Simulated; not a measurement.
Level of theory: DFT PBE, scalar-relativistic, plane waves, PAW. Several structures of Sn3Te2O were relaxed, and the powder pattern of one of them was computed from 10° to 70° in 2θ (λ = 1.5406 Å; lines under 1 % are left out).

Cu Kα1 powder pattern (kinematic, no thermal factors).
```csv
2θ (°),relative intensity
24.35,6
25.86,24
29.97,100
35.88,38
42.84,44
42.96,17
43.95,11
50.72,4
50.87,2
53.17,19
57.08,10
59.48,1
62.29,5
63.05,23
68.51,3
68.76,10
```

Question: Which structure gives it?
A.

```cif
data_structure
_symmetry_space_group_name_H-M 'R-3m:H'
_symmetry_Int_Tables_number 166
_cell_length_a 6.7419
_cell_length_b 6.7419
_cell_length_c 11.6498
_cell_angle_alpha 90.000
_cell_angle_beta 90.000
_cell_angle_gamma 120.000
_cell_volume 458.58
loop_
_atom_site_label
_atom_site_type_symbol
_atom_site_symmetry_multiplicity
_atom_site_Wyckoff_symbol
_atom_site_fract_x
_atom_site_fract_y
_atom_site_fract_z
_atom_site_occupancy
Sn1 Sn 9 e 0.00000 0.50000 0.00000 1
Te1 Te 6 c 0.33333 0.66667 0.53911 1
O1 O 3 b 0.33333 0.66667 0.16667 1
```

B.

```cif
data_structure
_symmetry_space_group_name_H-M 'P-3m1'
_symmetry_Int_Tables_number 164
_cell_length_a 4.2181
_cell_length_b 4.2181
_cell_length_c 10.2932
_cell_angle_alpha 90.000
_cell_angle_beta 90.000
_cell_angle_gamma 120.000
_cell_volume 158.60
loop_
_atom_site_label
_atom_site_type_symbol
_atom_site_symmetry_multiplicity
_atom_site_Wyckoff_symbol
_atom_site_fract_x
_atom_site_fract_y
_atom_site_fract_z
_atom_site_occupancy
Sn1 Sn 2 d 0.33333 0.66667 0.88811 1
Sn2 Sn 1 b 0.00000 0.00000 0.50000 1
Te1 Te 2 d 0.66667 0.33333 0.69344 1
O1 O 1 a 0.00000 0.00000 0.00000 1
```

C.

```cif
data_structure
_symmetry_space_group_name_H-M 'Amm2'
_symmetry_Int_Tables_number 38
_cell_length_a 3.5931
_cell_length_b 11.3740
_cell_length_c 9.2250
_cell_angle_alpha 90.000
_cell_angle_beta 90.000
_cell_angle_gamma 90.000
_cell_volume 377.01
loop_
_atom_site_label
_atom_site_type_symbol
_atom_site_symmetry_multiplicity
_atom_site_Wyckoff_symbol
_atom_site_fract_x
_atom_site_fract_y
_atom_site_fract_z
_atom_site_occupancy
Sn1 Sn 4 d 0.00000 0.14682 0.81479 1
Sn2 Sn 2 b 0.50000 0.00000 0.10752 1
Te1 Te 4 e 0.50000 0.21343 0.53579 1
O1 O 2 b 0.50000 0.00000 0.86830 1
```

D.

```cif
data_structure
_symmetry_space_group_name_H-M 'P4/nmm:1'
_symmetry_Int_Tables_number 129
_cell_length_a 4.4165
_cell_length_b 4.4165
_cell_length_c 19.9008
_cell_angle_alpha 90.000
_cell_angle_beta 90.000
_cell_angle_gamma 90.000
_cell_volume 388.17
loop_
_atom_site_label
_atom_site_type_symbol
_atom_site_symmetry_multiplicity
_atom_site_Wyckoff_symbol
_atom_site_fract_x
_atom_site_fract_y
_atom_site_fract_z
_atom_site_occupancy
Sn1 Sn 2 c 0.50000 0.00000 0.40680 1
Sn2 Sn 2 c 0.00000 0.50000 0.26906 1
Sn3 Sn 2 c 0.00000 0.50000 0.95379 1
Te1 Te 2 c 0.00000 0.50000 0.41923 1
Te2 Te 2 c 0.50000 0.00000 0.25455 1
O1 O 2 a 0.50000 0.50000 0.00000 1
```

Answer: B. Its strongest line, at 2θ = 29.97°, has d = λ/(2 sin θ) = 2.979 Å and is the (1 0 2) reflection of the conventional P-3m1 cell with a = 4.218 Å, c = 10.293 Å. The others have their strongest lines at 31.6° (A); 31.5° (C); 28.6° (D).

The cells needn't be stable.
